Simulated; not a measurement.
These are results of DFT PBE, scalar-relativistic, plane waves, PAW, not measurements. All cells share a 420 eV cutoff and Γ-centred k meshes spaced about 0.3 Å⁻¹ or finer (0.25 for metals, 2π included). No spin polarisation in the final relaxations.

All energies are static (0 K, no zero-point motion). All come from trial cells, and lower structures may exist.

**Question.** Order these relaxed structures of Te₂Mo₂Pt by energy, lowest first, with the energy over the lowest of them.
A.

```xyz
5
Lattice="4.4644 0.0000 0.0000 -2.2322 3.8663 0.0000 0.0000 0.0000 7.6489" Properties=species:S:1:pos:R:3 pbc="T T T"
Te    0.0000    2.5775    5.6048
Te    2.2322    1.2888    2.0440
Mo    0.0000    2.5775    0.6629
Mo    2.2322    1.2888    6.9860
Pt    0.0000    0.0000    0.0000
```

B.

```xyz
5
Lattice="3.2126 0.0000 0.0000 -1.6063 2.7822 0.0000 0.0000 0.0000 12.4672" Properties=species:S:1:pos:R:3 pbc="T T T"
Te    1.6063    0.9274    4.0580
Te    0.0000    1.8548    8.4092
Mo    0.0000    1.8548    2.0968
Mo    1.6063    0.9274   10.3704
Pt    0.0000    0.0000    0.0000
```

C.

```xyz
10
Lattice="7.0839 0.0000 0.0000 0.0000 7.0839 0.0000 0.0000 0.0000 3.8832" Properties=species:S:1:pos:R:3 pbc="T T T"
Te    4.6939    1.1520    1.9416
Te    2.3900    5.9319    1.9416
Te    1.1520    2.3900    1.9416
Te    5.9319    4.6939    1.9416
Mo    0.9210    4.4629    0.0000
Mo    6.1629    2.6210    0.0000
Mo    4.4629    6.1629    0.0000
Mo    2.6210    0.9210    0.0000
Pt    0.0000    0.0000    0.0000
Pt    3.5419    3.5419    0.0000
```

**Answer.** A (0 meV/atom), B (107 meV/atom), C (187 meV/atom). Forms: A P-3m1; B P-3m1; C P4/mbm. Counting Te atoms around Mo and Pt (those within 1.25 times the shortest such distance or 1.15 times the sum of covalent radii, 1.27 where that leaves under three; a plus sign parts nearer from farther groups; the shortest distance is added where it exceeds 1.18 times the sum of covalent radii): A has Mo 4, Pt 6 from 3.3 Å; B has Mo 3, Pt 6+6 from 4.5 Å; C has Mo 6, Pt 8 from 3.3 Å. Even the lowest lies +0.11 eV/atom against the elements.

No dispersion correction is applied, so the spacing and binding between layers, chains or molecules are poorly described (P-3m1 at 26.4 Å³/atom, P-3m1 at 22.3 Å³/atom), and this can change margins and order among such cells. Spin–orbit coupling, which can matter for Pt and Te, is left out. Cells relaxed within their symmetry can be saddle points; a later kick test found a lower structure for Te2Mo2Pt P-3m1.

Some types were kept out of the candidates beforehand, so the set may lack a known form.

Run times: 6 of the runs behind this (PBE cell relaxation; inputs of 5 to 10 atoms) needed 12 s to 2.7 min of wall time each (median 51 s), on one thread of Intel Xeon 6975P-C (Granite Rapids). Launch command: `dft run input.yaml --threads 1 --pin off --max-ram 2560MiB --backend cpu --events-out ev --progress --plain --runs-dir out`. The hosts were shared, so the times are rough. The program was a development build.
